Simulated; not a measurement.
O started in the widest void in monoclinic HfO2, 97 atoms, charge +1 (first site at 0.556, 0.282, 0.501 in fractions of the cell)

All numbers come from an electronic-structure code (PAW, plane waves, no spin–orbit coupling) at the single k point (¼, ¼, ¼) without its symmetry partners. The atoms were relaxed with PBEsol in a fixed cell; other functionals are single points on those atoms unless said otherwise. The valence top and gap of the host come from its small cell on a dense mesh, with the band extrema sought between the mesh points, lined up by the mean potential, PBEsol gap 3.97 eV, HSE06 gap 5.67 eV. The charge correction uses an assumed dielectric constant of 18.

Cell: a = 10.192 Å, b = 10.353 Å, c = 10.541 Å, α = 90.00°, β = 99.61°, γ = 90.00°.

Nearest atoms after relaxation, from the placed atom (for vacancies from the middle of the vacant sites): O at 1.41 Å, Hf at 2.14 Å, O at 2.22 Å, O at 2.29 Å, O at 2.48 Å, Hf at 2.55 Å, O at 2.63 Å, Hf at 2.75 Å.

Chemical potentials μ are those of reference phases of the elements at zero temperature by the same functional (the usual solids, diamond for C, grey Sn, and the molecules H2, N2, O2, F2, Cl2, Br2 and S8).

```tsv
functional	E(defect) − E(host) − Σ nμ + q·E_VBM (eV)	monopole (eV)	alignment (eV)	formation energy at E_F = VBM (eV)	moment (μB)	wall time, shared host
PBEsol	1.16	0.11	0.04	1.31	1.0	92 s on NVIDIA H100 (relaxation)
HSE06	0.91	0.11	0.05	1.07	1.0	2.9 min on NVIDIA H100
```

HSE06 one-electron levels near the gap (the ten most localised at most), from the host's valence top, not corrected for the charge's images:

| level (eV) | spin | filling | atoms sharing it | element of the atom with most weight |
| --- | --- | --- | --- | --- |
| -0.29 | down | 1.00 | 40.8 | spread |
| -0.25 | up | 1.00 | 22.1 | O |
| -0.10 | up | 1.00 | 23.8 | O |
| -0.07 | down | 1.00 | 20.1 | O |
| -0.07 | up | 1.00 | 26.7 | O |
| -0.02 | down | 1.00 | 18.5 | O |
| 2.28 | down | 0.00 | 3.7 | O |
| 5.87 | up | 0.00 | 36.5 | spread |
| 5.90 | down | 0.00 | 44.4 | spread |

PBEsol tends to spread a hole over several anions where a hybrid would trap it on one, and single points on PBEsol atoms lack that distortion.

All elements are taken at their own reference at once; growth conditions shift these energies, within the limits that competing phases set.

One k point and a cell of this size can leave errors of several tenths of an eV in such numbers.

The added oxygen has bonded to a lattice oxygen instead of remaining an isolated interstitial ion. Their separation of 1.41 Å lies between the usual superoxide and peroxide bond lengths. Together with the moment of 1.0 μB, this suggests a peroxide-like pair that has lost one electron from its antibonding π* shell, which strengthens the O–O bond. The empty spin-down level at 2.28 eV, mainly of oxygen character, fits this π* hole. It lies somewhat below the middle of the HSE06 gap and is shared by 3.7 atoms, so the hole probably extends beyond the pair onto neighbouring oxygens.

Filling this level would be expected to restore a closed-shell peroxide and lengthen the bond, making the centre a plausible electron trap. Both functionals give a positive formation energy with the Fermi level at the valence top, and for this charge state the cost rises as the Fermi level moves up. Without the neighbouring charge states, the one-electron level cannot be read as a thermodynamic transition level.
